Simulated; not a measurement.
**Forms of In₄Ru: one energy to predict**

Method: DFT PBE, scalar-relativistic, plane waves, PAW. Settings: cutoff 420 eV, Γ-centred meshes spaced at most about 0.3 Å⁻¹, and about 0.25 Å⁻¹ or finer for metals (2π included), Gaussian smearing. No spin polarisation.

Temperature and zero-point effects are left out. Rows are sorted by volume; energies count from the lowest form computed. Coordination counts all near atoms (those within 1.25 times the shortest distance at each site; a plus sign parts nearer from farther groups; a slash parts the counts of unlike sites). The table shows 5 of 8 forms computed.

| row | form | source | atoms | coordination | V (Å³/atom) | gap on mesh (eV) | ΔE (meV/atom) |
| --- | --- | --- | --- | --- | --- | --- | --- |
| 1 | Im-3m | invented | 5 | In 2+6, Ru 8 | 24.7 | 0 | 0 |
| 2 | P4/mmm | invented | 5 | In 8, Ru 8 | 25.2 | 0 | ? |
| 3 | F-43m | invented | 5 | In 6+3, Ru 12 | 26.2 | 0.25 | 758 |
| 4 | P-43m | invented | 5 | In 1+3, Ru 4 | 27.8 | 0 | 512 |
| 5 | Pm-3m | invented | 5 | In 2/12+8, Ru 6 | 28.2 | 0 | 113 |

The cell of row 2:

Space group P4/mmm (No. 123). a = 4.556 Å, b = 4.556 Å, c = 6.069 Å, α = 90.00°, β = 90.00°, γ = 90.00°
| atom | site | symmetry | x | y | z |
| --- | --- | --- | --- | --- | --- |
| In | 4i | 2mm. | 0.0000 | 0.5000 | 0.7440 |
| Ru | 1a | 4/mmm | 0.0000 | 0.0000 | 0.0000 |

Question: Estimate the missing energy, and say where the row ranks.

Answer: 78 meV/atom, which puts it above row 1 and below row 5. Counting all near atoms, row 2 has In 8, Ru 8 and the lowest form (row 1) has In 2+6, Ru 8.

An observed structure of this formula, if there is one, may be missing.

Kohn–Sham gaps at this level usually fall short of measured ones. Cells relaxed within their symmetry can be saddle points. Some types were kept out of the candidates beforehand, so the set may lack a known form.
